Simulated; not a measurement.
Below is a relaxed structure of TiW3C4. The cell was found from a structure generator's guess, not taken from experiment.

All numbers below come from an electronic-structure code, DFT PBE, scalar-relativistic, plane waves, PAW. Cutoff 420 eV, Γ-centred mesh, Gaussian smearing, collinear spin.

```yaml
crystal:
  lattice:
    - [2.93953, 0.00000, 0.00000]
    - [-1.46977, 2.54571, 0.00000]
    - [0.00000, 0.00000, 11.30348]
  atoms:
    - { symbol: Ti, position: [0.00000, 0.00000, 0.00000] }
    - { symbol: W, position: [0.00000, 0.00000, 0.75240] }
    - { symbol: W, position: [0.00000, 0.00000, 0.24760] }
    - { symbol: W, position: [0.00000, 0.00000, 0.50000] }
    - { symbol: C, position: [0.66667, 0.33333, 0.87122] }
    - { symbol: C, position: [0.66667, 0.33333, 0.12878] }
    - { symbol: C, position: [0.66667, 0.33333, 0.37550] }
    - { symbol: C, position: [0.66667, 0.33333, 0.62450] }
```

Formation energies are uncorrected and refer to the elements' standard structures at the same level.

Task: Find its symmetry and describe it.

Result: P-6m2 (No. 187), with Ti and W ordered on tungsten carbide sites. Conventional cell: a = 2.940 Å, c = 11.303 Å. Ti has 6 C at 2.24 Å, 2 W at 2.80 Å and 6 Ti at 2.94 Å; W on a site of symmetry 3m has 6 C at 2.16–2.23 Å, 1 Ti at 2.80 Å and 7 W at 2.85–2.94 Å; W on a site of symmetry -6m2 has 6 C at 2.20 Å and 8 W at 2.85–2.94 Å; C on its first site is surrounded by 3 W at 2.16 Å and 3 Ti at 2.24 Å; 1 more site not described.

Task: How far does it lie from the elements in energy?

Result: −0.15 eV/atom. Whether it is stable depends on the other phases of the system, which aren't compared here.

Task: Is it a metal?

Result: Yes, bands cross the Fermi level on the 12×12×4 mesh.

Task: Which magnetic moments does it keep?

Result: 0.07 μB per atom net, the space between the atoms included; by site: Ti 0.3 μB.

The last run used collinear spin, a 12×12×4 mesh (in the run's order of axes) for its 8-atom cell and Gaussian smearing of 0.10 eV. Spin–orbit coupling, which can matter for W, is left out. The reference form of C is held partly by dispersion forces, which this level lacks. The magnetic state reached may not be the lowest. Symmetry constrained the relaxation, so the result can be a saddle point.

Wall-clock times with 8 atoms in the input, where recorded: PBE single point (2 runs), 6 to 17 s each; PBE cell relaxation (2 runs), 51 s to 5.7 min each. They ran on one thread of Intel Xeon Platinum 8259CL (Skylake/Cascade Lake). Launch command: `dft run input.yaml --threads 1 --pin off --max-ram 2560MiB --backend cpu --events-out ev --progress --plain --runs-dir out`. Each time covers all that its run computed. The hosts were shared, and the program was a development build.
